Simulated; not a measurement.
YbO (zincblende structure)

Method: PBE, scalar-relativistic; no spin polarisation; PAW, 420 eV, 12×12×12 k-mesh, Gaussian smearing of 0.05 eV. The datasets are the program's generated set soft_2.

```
Yb O
1.0
     0.00000    2.61190    2.61190
     2.61190    0.00000    2.61190
     2.61190    2.61190    0.00000
Yb O
1 1
Cartesian
  0.0000 0.0000 0.0000
  1.3060 1.3060 1.3060
```

The start was a prototype's sites filled with these elements. The Crystallography Open Database lists the compound in space group Fm-3m (rock salt), so this is a trial structure.

The cell is relaxed to zero pressure at this level.

Elastic constants come from the stress of slightly strained cells with relaxed atoms, in GPa, Voigt order xx, yy, zz, yz, xz, xy in the Cartesian frame of the vectors above.

```
116  73  73   0   0   0
 73 116  73   0   0   0
 73  73 116   0   0   0
  0   0   0  44   0   0
  0   0   0   0  44   0
  0   0   0   0   0  44
```

Question: Is the crystal mechanically stable, and what are its polycrystalline moduli?

Answer: Stable against homogeneous strain: the smallest eigenvalue of the tensor is 43 GPa. Hill averages: K = 87 GPa, G = 33 GPa, E = 88 GPa, ν = 0.33.

For a cubic crystal three numbers say it all: C11 = 116.0, C12 = 72.9, C44 = 44.0 GPa. K = (C11 + 2C12)/3 = 87.3 GPa. The two shear moduli are C44 and C′ = (C11 − C12)/2 = 21.5 GPa, so Zener's ratio C44/C′ is 2.04: the crystal is stiffest along ⟨111⟩ and softest along ⟨100⟩. The Cauchy pressure C12 − C44 is 29 GPa; pair forces would make it zero if every atom sat on a centre of inversion, which isn't so here, so internal relaxation also enters.

The equation of state, an independent route, gives B0 = 87 GPa, against 87 GPa here.

Run time: 120 s on 2 threads of Arm Neoverse V1, with other jobs on the host, peak memory 0.51 GiB.

Scalar-relativistic only: spin–orbit splittings of the heavy atoms' levels are missing.
